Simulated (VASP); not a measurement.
RbAu:

```
Rb Au
1.0
     4.85286    0.00000    0.00000
    -2.42643    4.20270    0.00000
     0.00000    0.00000    4.37454
Rb Au
1 1
Cartesian
  0.0000 0.0000 2.1873
  2.4265 1.4009 0.0000
```

The cell was built by a generator and needn't be a form met in nature.

```yaml
Program: VASP 6.6.1
Task: single point
Functional: PBE
Potentials_or_basis: VASP PAW PBE potentials, release 64 (Rb_sv, Au)
Cutoff: 520 eV
k_mesh: 6 × 6 × 6
Occupations: fermi-dirac, width 0.05 eV
Spin: no spin polarisation
```

On this cell: pressure 0.0 GPa; largest force under 0.003 eV/Å; band gap on the k mesh 1.91 eV, indirect (least direct gap 2.16 eV).

The same run follows on a disturbed copy (atoms moved at random, drawn with an rms of 0.05 Å):

```xyz
2
Lattice="4.8529 0.0000 0.0000 -2.4264 4.2027 0.0000 0.0000 0.0000 4.3745" Properties=species:S:1:pos:R:3 pbc="T T T"
Rb    0.0450    0.0529    2.1224
Au    2.3717    1.4126   -0.0002
```

Question: What does the disturbed cell give?

Answer: The energy moves by +3.3 meV/atom; pressure 0.1 GPa; largest force 0.109 eV/Å; band gap on the k mesh 1.92 eV, indirect (least direct gap 2.17 eV).

Forces in eV/Å, atoms in the order of the input:
```
Rb  -0.084 -0.038  0.059
Au   0.084  0.038 -0.059
```

Stress tensor (GPa, compression positive):
```
 0.14  0.18 -0.04
 0.18 -0.01 -0.02
-0.04 -0.02  0.09
```

Caveats: spin-orbit coupling is left out, which moves the levels of the heavy elements.

A k mesh can miss the band edges.

Timing: of two timed runs behind this (PBE single point; inputs of 2 atoms), the shorter needed 51 s of wall time and the longer 1.8 min, on one MPI rank of Intel Xeon Platinum 8488C (Sapphire Rapids). Launch command: `mpirun -np 1 vasp_std > vasp.out`. The hosts were shared with other jobs.
